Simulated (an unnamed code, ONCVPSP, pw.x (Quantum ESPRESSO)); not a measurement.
## tungsten: does the ONCV potential hold in the solid?

- Element: W (Z = 74)
- Generator: ONCVPSP 4.0.1.1 (patched build)
- Type: optimised norm-conserving Vanderbilt (ONCV)
- Functional: PBE
- Relativity: scalar-relativistic
- Frozen core: [Kr] 4d10 4f14
- Valence charge: 14
- Reference configuration: 5s2 5p6 5d4 6s2
- Partial waves: 5s+6s: rc 2.10 bohr, ncon 4, nbas 8, qcut 6.7 1/bohr, 2 projectors; 5p: rc 1.55 bohr, ncon 3, nbas 6, qcut 10.5 1/bohr, 3 projectors, debl 2.4 Ha; 5d: rc 2.70 bohr, ncon 5, nbas 9, qcut 4.8 1/bohr, 1 projector
- Local potential: polynomial inside 1.20 bohr (lpopt 3, dvloc0 0 Ha)
- Core correction: none

Crystal test: bcc W in pw.x 7.5, no spin, 14³ k-points, Fermi–Dirac smearing 0.01 Ry, cutoffs 90/360 Ry. The reference is all-electron LAPW (unnamed code) with the same functional, mesh and smearing; V0 and B0 come from Birch–Murnaghan fits to the pressures at five volumes. Errors are pseudo minus all-electron; Δ is the rms difference of the E(V) curves that follow from these fits, minima aligned, over ±6 % about the mean V0. Mesh and smearing are coarse, so the numbers serve the comparison and aren't converged zero-temperature values; the lattice is a test structure that the element need not adopt.

All-electron: a0 = 3.184 Å (V0 = 16.15 Å³/atom), B0 = 300.6 GPa.

How far does the potential miss the all-electron equation of state?

mean pressure error (GPa): -2.64; a0 (Å): 3.175; a0 error (%): -0.29; B0 error (%): -0.5; Δ (meV/atom): 9.4.

| V (Å³/atom) | P all-electron (GPa) | P pseudo (GPa) |
| --- | --- | --- |
| 15.323 | 17.51 | 14.20 |
| 15.727 | 8.35 | 5.43 |
| 16.130 | 0.30 | -2.30 |
| 16.533 | -6.79 | -9.10 |
| 16.936 | -13.02 | -15.09 |

At the middle volume, how do free energy and pressure move when the wave cutoff is lowered (ecutrho kept at four times it)?

```csv
cutoff (Ry),shift of F (meV/atom),shift of P (GPa)
40,+3545.8,-99.85
54,+624.1,-31.20
72,+32.9,-2.93
```

The run at the middle volume (104 k-points, 8 iterations) took about 18 s on one core of a shared host (Neoverse-V2, 192 threads, 742 GiB, load 30).
